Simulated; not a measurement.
**Structure optimisation: niobium, hcp**

Level of theory: DFT, PBE, plane waves (420 eV) with PAW, scalar-relativistic.

k-point mesh 12×12×7, Fermi-Dirac smearing 0.05 eV, starting moments 1.00 ×2 μB. Cell and atoms relax.

Starting structure:

```
Nb
1.0
     2.94032    0.00000    0.00000
    -1.47016    2.54639    0.00000
     0.00000    0.00000    4.80154
Nb
2
Direct
  0.33333 0.66667 0.25000
  0.66667 0.33333 0.75000
```

**Question.** What cell does the relaxation end in?

**Answer.** P6_3/mmc with a = 2.871 Å, c = 5.235 Å (c/a = 1.824); 18.68 Å³ per atom against 17.98 at the start (3.9 %).

**Question.** How much energy does the relaxation gain?

**Answer.** 71.0 meV per atom.

**Question.** Which magnetic state does it end in?

**Answer.** non-magnetic.

A run of the PBE relaxation behind this (2 atoms in its input) took 15 s of wall time on 2 threads of Intel Xeon 6975P-C (Granite Rapids), with a peak memory of 0.46 GiB. The host was shared with other jobs. The program was a development build.
